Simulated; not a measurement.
The calculation used DFT PBE, scalar-relativistic, plane waves, PAW. All cells share a 420 eV cutoff and Γ-centred k meshes spaced at most about 0.3 Å⁻¹ (about 0.25 or finer for metals, 2π included). No spin polarisation.

All energies are static (0 K, no zero-point motion).

Task: Order these relaxed structures of Ta5Cu by energy, lowest first, with the energy over the lowest of them.
A.

```cif
data_structure
_symmetry_space_group_name_H-M 'P4/nmm:1'
_symmetry_Int_Tables_number 129
_cell_length_a 3.3011
_cell_length_b 3.3011
_cell_length_c 19.0721
_cell_angle_alpha 90.000
_cell_angle_beta 90.000
_cell_angle_gamma 90.000
_cell_volume 207.84
loop_
_atom_site_label
_atom_site_type_symbol
_atom_site_symmetry_multiplicity
_atom_site_Wyckoff_symbol
_atom_site_fract_x
_atom_site_fract_y
_atom_site_fract_z
_atom_site_occupancy
Ta1 Ta 2 c 0.00000 0.50000 0.10869 1
Ta2 Ta 2 c 0.50000 0.00000 0.19313 1
Ta3 Ta 2 c 0.50000 0.00000 0.72067 1
Ta4 Ta 2 c 0.00000 0.50000 0.63118 1
Ta5 Ta 2 c 0.50000 0.00000 0.54364 1
Cu1 Cu 2 c 0.50000 0.00000 0.03283 1
```

B.

```cif
data_structure
_symmetry_space_group_name_H-M 'Cmmm'
_symmetry_Int_Tables_number 65
_cell_length_a 3.3988
_cell_length_b 4.5356
_cell_length_c 13.5086
_cell_angle_alpha 90.000
_cell_angle_beta 90.000
_cell_angle_gamma 90.000
_cell_volume 208.25
loop_
_atom_site_label
_atom_site_type_symbol
_atom_site_symmetry_multiplicity
_atom_site_Wyckoff_symbol
_atom_site_fract_x
_atom_site_fract_y
_atom_site_fract_z
_atom_site_occupancy
Ta1 Ta 4 l 0.50000 0.00000 0.15405 1
Ta2 Ta 4 k 0.00000 0.00000 0.32469 1
Ta3 Ta 2 c 0.50000 0.00000 0.50000 1
Cu1 Cu 2 a 0.00000 0.00000 0.00000 1
```

Result: A (0 meV/atom), B (36 meV/atom). Forms: A P4/nmm; B Cmmm. Counting all near atoms (those within 1.25 times the shortest distance at each site; a plus sign parts nearer from farther groups; a slash parts the counts of unlike sites): A has Ta 14/8+6/9+5, Cu 9+5; B has Ta 12/8+6, Cu 12. Both come from invented guesses.

These runs have no spin–orbit coupling, which can matter for Ta. Cells relaxed within their symmetry can be saddle points. Some types were kept out of the candidates beforehand, so the set may lack a known form.
